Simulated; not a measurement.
AlIn₂N₃ as one 6-atom ordering (Imm2) on the zincblende lattice, relaxed with r2SCAN. It is orthorhombic, Imm2 (No. 44); a = 3.359 Å, b = 10.166 Å, c = 4.797 Å in the conventional setting, 13.65 Å³ an atom. Around Al lie 4 N at 1.88–1.95 Å; around N lie 2 Al at 1.95 Å and 2 In at 2.18 Å; around In lie 4 N at 2.14–2.18 Å; around N lie 1 Al at 1.88 Å and 3 In at 2.14–2.16 Å.

```yaml
crystal:
  lattice:
    - [-1.67954, 5.08309, 2.39866]
    - [1.67954, -5.08309, 2.39866]
    - [1.67954, 5.08309, -2.39866]
  atoms:
    - { symbol: Al, position: [0.00186, 0.00186, 0.00000] }
    - { symbol: N, position: [0.79557, 0.29557, 0.50000] }
    - { symbol: In, position: [0.66482, 0.00169, 0.66313] }
    - { symbol: N, position: [0.37704, 0.22459, 0.15245] }
    - { symbol: In, position: [0.33856, 0.00169, 0.33687] }
    - { symbol: N, position: [0.07214, 0.22459, 0.84755] }
```

3 runs of a PAW code on this cell differ in the functional (and in the settings that go with it). Levels are in eV from each run's valence top; v1 is the last filled band, c1 the first empty one.

Run A, mean stress -1.3 GPa (compression positive):
```tsv
point	v2	v1	c1	c2
Γ	-0.20	0.00	2.25	7.14
X	-0.71	-0.08	4.85	5.39
F₀	-1.86	-1.17	5.03	5.45
Λ₀	-0.48	-0.39	5.45	5.50
```

Run B, mean stress 0.0 GPa (compression positive):
```tsv
point	v2	v1	c1	c2
Γ	-0.20	0.00	0.92	5.75
X	-0.65	-0.06	3.48	3.81
F₀	-1.75	-1.10	3.67	4.10
Λ₀	-0.47	-0.35	3.89	4.02
```

Run C, mean stress +4.1 GPa (compression positive):
```tsv
point	v2	v1	c1	c2
Γ	-0.19	0.00	0.58	5.21
X	-0.62	-0.06	3.06	3.42
F₀	-1.72	-1.09	3.25	3.66
Λ₀	-0.47	-0.34	3.46	3.59
```

**Question.** Match the runs to PBE, r2SCAN, PBE0.

**Answer.** A is PBE0, B is r2SCAN, C is PBE. In order of the gap: PBE 0.58, r2SCAN 0.92, PBE0 2.25 eV. The stress vanishes for r2SCAN, which relaxed the cell.

The calculation is spin-unpolarised, and the structure need not be a phase that has been made.

Spin-orbit coupling is left out, which matters wherever the heavy atoms make up the band edges.

The stress of a hybrid is loosely converged in these runs.

Wall time of the runs with 6 atoms in the input: PBE band structure, 19 s; r2SCAN single point, 35 s; PBE relaxation, 75 s; r2SCAN relaxation, 84 s; PBE0 single point, 6.9 min. They ran on 4 threads of AMD EPYC (Zen 3). Launch command: `dft run input.yaml --threads 4 --pin off --max-ram 6451MiB --backend cpu --events-out ev --progress --plain --runs-dir out`. The times give a sense of scale, and aren't a controlled comparison. The hosts were shared, so the times are rough. The program was a development build.
